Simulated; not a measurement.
## Ionic part of the dielectric constant of K2Se at 2.8 GPa, mode by mode

All numbers below come from DFT PBEsol, scalar-relativistic, plane waves, PAW. Plane waves to 420 eV; Γ-centred k mesh 6×6×6; fixed occupations. No spin polarisation. Phonons by linear response, acoustic sum rule imposed.

It takes space group Fm-3m (No. 225, cubic). The conventional cell has a = 7.308 Å, b = 7.308 Å, c = 7.308 Å, α = 90.00°, β = 90.00°, γ = 90.00°. Se (site symmetry m-3m) has 8 K at 3.16 Å as nearest neighbours. K (site symmetry -43m) is surrounded by 4 Se at 3.16 Å.

The cell is the ideal cubic antifluorite prototype.

The primitive cell has V = 97.57 Å³ and ε∞,zz = 3.395. Each polar mode adds Δε = (4.92064×10⁷/V)·S/ν² along z, with S its oscillator strength in e²/amu, ν in cm⁻¹ and V in Å³.

Question: From these modes, find each Δε and ε0,zz.
```tsv
ν (cm⁻¹)	S_zz (e²/amu)
152.5	0.08636
```

Answer:
```tsv
ν (cm⁻¹)	Δε
152.5	1.87
```

The sum is 1.873, so ε0,zz = 5.27; the run's tensor has 5.27.

Question: Where do the longitudinal modes lie for a wave vector along z?

Answer: At 190 cm⁻¹. The Lyddane–Sachs–Teller product Π(ν_LO/ν_TO)² = 1.55 matches ε0/ε∞ = 1.55.

The PBEsol phonon run behind this took 81 s of wall time on one thread (processor not recorded). Command: `dft run input.yaml --threads 1 --pin off --max-ram 1228MiB --backend cpu --events-out ev --progress --plain --runs-dir out`. The program was a development build.
